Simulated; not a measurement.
**Structure search for Sb3Br**

Level of theory: DFT PBE, scalar-relativistic, plane waves, PAW. All cells share a 420 eV cutoff and Γ-centred k meshes spaced at most about 0.3 Å⁻¹ (about 0.25 or finer for metals, 2π included). No spin polarisation.

Energies over the elements count from the elements' standard structures at the same level, with no fitted energy shifts. The references include crystalline Br.

These are static total energies at zero pressure. Larger cells and other orderings weren't all tried, so the list isn't exhaustive. Spin–orbit coupling, which can matter for Sb, is left out. The reference form of Br is held partly by dispersion forces, which this level lacks.

Invented guesses were relaxed alike, and ends that match in structure were merged. ΔE counts from the first row. Coordination counts Sb atoms around Br (those within 1.25 times the shortest such distance or 1.15 times the sum of covalent radii; a plus sign parts nearer from farther groups; the shortest distance is added where it is long for a bond). The ends were matched against large subsets of the Crystallography Open Database and the Materials Project, so a missing match doesn't prove that a structure is unreported.

```json
{"#": "1", "reached from": "Na3In type (Fm-3m)", "type and space group": "BiF3 (D0_3), Fm-3m (No. 225)", "atoms": "4", "Å³/atom": "26.8", "coordination": "Br 8+6 from 3.3 Å", "ΔE (meV/atom)": "0", "gap on mesh (eV)": "0.00", "in databases": "no match"}
{"#": "2", "reached from": "Cu3Au (L1_2) type (Pm-3m)", "type and space group": "Pm-3m (No. 221)", "atoms": "4", "Å³/atom": "27.3", "coordination": "Br 12 from 3.4 Å", "ΔE (meV/atom)": "207", "gap on mesh (eV)": "0.00", "in databases": "no match"}
{"#": "3", "reached from": "random cell with space group P6/mmm", "type and space group": "P6/mmm (No. 191)", "atoms": "8", "Å³/atom": "64.7", "coordination": "Br 6 from 3.3 Å", "ΔE (meV/atom)": "482", "gap on mesh (eV)": "0.00", "in databases": "no match"}
```

The lowest: Space group Fm-3m (No. 225), cubic, a = 7.539 Å. Around Sb on a site of symmetry -43m lie 4 Br at 3.26 Å, 4 Sb at 3.26 Å and 6 Sb at 3.77 Å; Sb on a site of symmetry m-3m has 8 Sb at 3.26 Å and 6 Br at 3.77 Å; Br is surrounded by 8 Sb at 3.26 Å and 6 Sb at 3.77 Å. Its energy over the elements is +0.16 eV/atom. It can't be a ground state, since the elements alone are lower. An observed structure of this formula, if there is one, may be missing.

```cif
data_structure
_symmetry_space_group_name_H-M 'Fm-3m'
_symmetry_Int_Tables_number 225
_cell_length_a 7.5387
_cell_length_b 7.5387
_cell_length_c 7.5387
_cell_angle_alpha 90.000
_cell_angle_beta 90.000
_cell_angle_gamma 90.000
_cell_volume 428.45
loop_
_atom_site_label
_atom_site_type_symbol
_atom_site_symmetry_multiplicity
_atom_site_Wyckoff_symbol
_atom_site_fract_x
_atom_site_fract_y
_atom_site_fract_z
_atom_site_occupancy
Sb1 Sb 8 c 0.25000 0.75000 0.75000 1
Sb2 Sb 4 b 0.50000 0.00000 0.00000 1
Br1 Br 4 a 0.00000 0.00000 0.00000 1
```

The second: Space group Pm-3m (No. 221), cubic, a = 4.778 Å. Around Sb lie 4 Br at 3.38 Å and 8 Sb at 3.38 Å; Br has 12 Sb at 3.38 Å. Counting Sb atoms around Br, the first has Br 8+6 from 3.3 Å and the second has Br 12 from 3.4 Å. Cells relaxed within their symmetry can be saddle points. Some types were kept out of the candidates beforehand, so the set may lack a known form.
